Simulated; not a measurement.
Computed with an electronic-structure code, DFT PBE, scalar-relativistic, plane waves, PAW. Settings: cutoff 420 eV, Γ-centred meshes spaced at most about 0.3 Å⁻¹, and about 0.25 Å⁻¹ or finer for metals (2π included), Gaussian smearing. No spin polarisation.

Temperature and zero-point effects are left out.

Two relaxed structures of Be2Se3:

A.

```
Be Se
1.0
     3.70906    0.00000    0.00000
     1.85422    3.28565    0.00000
     0.07486    0.81340   17.14355
Be Se
4 6
Cartesian
  4.3086 3.5490 11.0675
  3.1792 3.1345 2.4943
  1.5655 1.6336 14.6632
  2.2234 1.2136 6.0904
  0.5673 1.4039 10.3920
  3.2118 0.9896 1.8194
  3.4294 2.6952 15.3223
  4.0686 2.2753 6.7505
  2.9882 3.7204 12.8462
  4.5030 3.3013 4.2719
```

B.

```
Be Se
1.0
     3.78259    0.00000    0.00000
     0.00000    3.78259    0.00000
     0.00000    0.00000    7.18757
Be Se
2 3
Direct
  0.00000 0.50000 0.18143
  0.50000 0.00000 0.81857
  0.00000 0.00000 0.00000
  0.50000 0.50000 0.66425
  0.50000 0.50000 0.33575
```

Question: Which form is favoured at zero pressure, and by what margin per atom?

Answer: A is lower, by 45 meV/atom. A has space group P1 (No. 1), 20.9 Å³/atom and a gap of 1.01 eV on its mesh; B has space group P-4m2 (No. 115), 20.6 Å³/atom and no gap. B holds Se–Se pairs (shortest 2.36 Å); in A the shortest Se–Se distance is 2.70 Å, near bonding range too. In A, Be on its first site has 4 Se at 2.22–2.31 Å; Be on its second site has 4 Se at 2.22–2.31 Å; around Se on its first site lie 3 Be at 2.25–2.31 Å and 1 Se at 2.70 Å; 7 more sites not described. In B, Be is surrounded by 4 Se at 2.19–2.30 Å; Se on a site of symmetry -4m2 is surrounded by 4 Be at 2.30 Å; Se on a site of symmetry 2mm is surrounded by 2 Be at 2.19 Å and 1 Se at 2.36 Å. Origin: A, invented, then shaken at random and relaxed again; B, invented.

No dispersion correction is applied, so the spacing and binding between layers, chains or molecules are poorly described (P1), and this can change margins and order among such cells. Kohn–Sham gaps at this level usually fall short of measured ones. Cells relaxed within their symmetry can be saddle points.
